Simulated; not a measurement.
**Eigenvalues along a path: NaH**

```xyz
2
Lattice="0.0000 2.3972 2.3972 2.3972 0.0000 2.3972 2.3972 2.3972 0.0000" Properties=species:S:1:pos:R:3 pbc="T T T"
Na    0.0000    0.0000    0.0000
H     2.3972    2.3972    2.3972
```

The cell comes from a relaxation on PAW files under the same functional, begun from a database entry that needn't be the ground state.

All numbers are r²SCAN results (scalar-relativistic) from the program, with a Γ-centred 10×10×10 k mesh, Fermi–Dirac smearing of 0.02 eV, no spin polarisation. Methods: LAPW: all electrons, basis error target 0.5 meV/atom.

Path points, in fractions of the reciprocal vectors: Γ (0.000, 0.000, 0.000), X (0.500, 0.000, 0.500), U (0.625, 0.250, 0.625), K (0.375, 0.375, 0.750), L (0.500, 0.500, 0.500), W (0.500, 0.250, 0.750). The distance column jumps between branches of the path. Levels in eV from the valence-band top; bands 2 to 7, counted from the lowest band of the run. The gap is 4.40 eV, the pressure -0.02 GPa.

```
# k(1/Å) point b2 b3 b4 b5 b6 b7
0.000 Γ -22.85 -22.85 -22.85 -3.64 11.63 16.77
0.187 - -22.86 -22.85 -22.85 -3.52 11.21 15.56
0.374 - -22.87 -22.86 -22.86 -3.17 10.19 14.29
0.562 - -22.89 -22.87 -22.87 -2.61 8.92 13.09
0.749 - -22.91 -22.87 -22.87 -1.90 7.63 12.15
0.936 - -22.92 -22.88 -22.88 -1.12 6.46 11.48
1.123 - -22.93 -22.88 -22.88 -0.45 5.57 11.07
1.311 X -22.94 -22.88 -22.88 -0.17 5.21 10.93
1.377 - -22.94 -22.89 -22.88 -0.16 5.23 10.53
1.443 - -22.94 -22.89 -22.88 -0.15 5.27 9.89
1.509 - -22.93 -22.89 -22.88 -0.14 5.35 9.25
1.575 - -22.93 -22.89 -22.88 -0.12 5.45 8.63
1.641 - -22.93 -22.90 -22.88 -0.10 5.59 8.06
1.708 - -22.93 -22.90 -22.88 -0.10 5.75 7.55
1.774 U -22.92 -22.91 -22.88 -0.11 5.94 7.11
2.576 K -22.92 -22.91 -22.88 -0.11 5.94 7.11
2.775 - -22.92 -22.91 -22.87 -0.34 6.31 6.71
2.974 - -22.92 -22.89 -22.87 -0.93 6.38 7.75
3.172 - -22.91 -22.88 -22.86 -1.71 7.17 9.08
3.371 - -22.90 -22.87 -22.86 -2.49 8.42 10.70
3.569 - -22.88 -22.86 -22.85 -3.11 9.88 12.61
3.768 - -22.86 -22.85 -22.85 -3.51 11.14 14.79
3.966 Γ -22.85 -22.85 -22.85 -3.64 11.63 16.77
4.129 - -22.86 -22.85 -22.85 -3.55 11.29 15.18
4.291 - -22.87 -22.85 -22.85 -3.29 10.28 13.76
4.453 - -22.89 -22.86 -22.86 -2.86 8.81 12.90
4.615 - -22.91 -22.86 -22.86 -2.30 7.24 12.39
4.777 - -22.93 -22.86 -22.86 -1.67 5.84 12.07
4.939 - -22.94 -22.86 -22.86 -1.11 4.81 11.90
5.101 L -22.95 -22.86 -22.86 -0.87 4.40 11.85
5.234 - -22.95 -22.87 -22.86 -0.83 4.47 11.25
5.366 - -22.94 -22.87 -22.87 -0.73 4.67 10.17
5.498 - -22.94 -22.88 -22.87 -0.58 5.00 9.07
5.631 - -22.93 -22.89 -22.87 -0.39 5.44 8.10
5.763 - -22.92 -22.90 -22.88 -0.20 5.95 7.34
5.896 - -22.91 -22.91 -22.88 -0.05 6.44 6.85
6.028 W -22.91 -22.91 -22.89 0.00 6.68 6.68
6.122 - -22.92 -22.90 -22.89 -0.01 6.29 7.13
6.215 - -22.92 -22.90 -22.89 -0.03 5.96 7.65
6.309 - -22.93 -22.89 -22.89 -0.07 5.69 8.23
6.402 - -22.93 -22.89 -22.89 -0.10 5.48 8.87
6.496 - -22.93 -22.89 -22.89 -0.14 5.33 9.58
6.590 - -22.94 -22.89 -22.88 -0.16 5.24 10.33
6.683 X -22.94 -22.88 -22.88 -0.17 5.21 10.93
```

Cost: the run behind this (2 atoms in its input) took 4.4 s of wall time on one thread of Arm Neoverse V2, with a peak memory of 0.24 GiB. Launch command: `dft run input.yaml --threads 1 --pin off --max-ram 2048MiB --backend cpu --events-out ev --progress --plain --runs-dir out`. The host was shared, so the time is rough. The program was a development build.
